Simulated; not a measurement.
Computed with an electronic-structure code, DFT PBE, scalar-relativistic, plane waves, PAW. All cells share a 420 eV cutoff and Γ-centred k meshes spaced about 0.3 Å⁻¹ or finer (0.25 for metals, 2π included). No spin polarisation.

All energies are static (0 K, no zero-point motion).

Two forms of In₂SiH₂ were relaxed alike.

1.

Space group P-6m2 (No. 187). a = 4.652 Å, b = 4.652 Å, c = 5.492 Å, α = 90.00°, β = 90.00°, γ = 120.00°
```csv
atom,site,symmetry,x,y,z
In,1f,-6m2,0.6667,0.3333,0.5000
In,1a,-6m2,0.0000,0.0000,0.0000
Si,1e,-6m2,0.6667,0.3333,0.0000
H,2h,3m.,0.3333,0.6667,0.5694
```

2.

Space group I4/mmm (No. 139). a = 4.930 Å, b = 4.930 Å, c = 6.860 Å, α = 90.00°, β = 90.00°, γ = 90.00°
```
atom  site  symmetry       x       y       z
  In    4d      -4m2  0.0000  0.5000  0.2500
  Si    2a     4/mmm  0.0000  0.0000  0.0000
   H    4e       4mm  0.0000  0.0000  0.5559
```

Question: Which would you expect to be lower, and how large is the difference?

Answer: Cell 2 is lower, by 82 meV/atom. Cell 1 has space group P-6m2 (No. 187), 20.6 Å³/atom and no gap on its mesh; cell 2 has space group I4/mmm (No. 139), 16.7 Å³/atom and no gap. The shortest distance is 0.76 Å (H–H) in cell 1 and 0.77 Å (H–H) in cell 2. Cell 1 and cell 2 both hold H–H pairs as short as in free H₂ molecules. The denser one is the lower, and pressure would at first widen the difference. Even the lower one lies +0.23 eV/atom against the reference forms of the elements (uncorrected), so neither is stable at this level. In cell 1, In on its first site is surrounded by 6 H at 2.71 Å and 2 Si at 2.75 Å; Si is surrounded by 5 In at 2.69–2.75 Å; H has 1 H at 0.76 Å and 3 In at 2.71 Å; 1 more site not described. In cell 2, In has 4 H at 2.80 Å and 4 Si at 3.00 Å; Si is surrounded by 8 In at 3.00 Å and 2 H at 3.05 Å; H has 1 H at 0.77 Å, 4 In at 2.80 Å and 1 Si at 3.05 Å. Both come from trial cells of a structure search.

With hydrogen, zero-point motion can shift such differences by 10 meV/atom or more. With atoms moved at random, cell 2 came back. Cell 1 had no clear such test and can be a saddle point.

Wall times, where recorded: PBE cell relaxation (2 runs, 5 atoms), 45 to 90 s each on one thread; PBE phonon run, 6.6 min on 3 threads. They ran on Arm Neoverse V1. Launch command of the longest: `dft run input.yaml --threads 3 --pin off --max-ram 7680MiB --backend cpu --events-out ev --progress --plain --runs-dir out`. The times give a sense of scale, and aren't a controlled comparison. The hosts were shared, so the times are rough. The program was a development build.
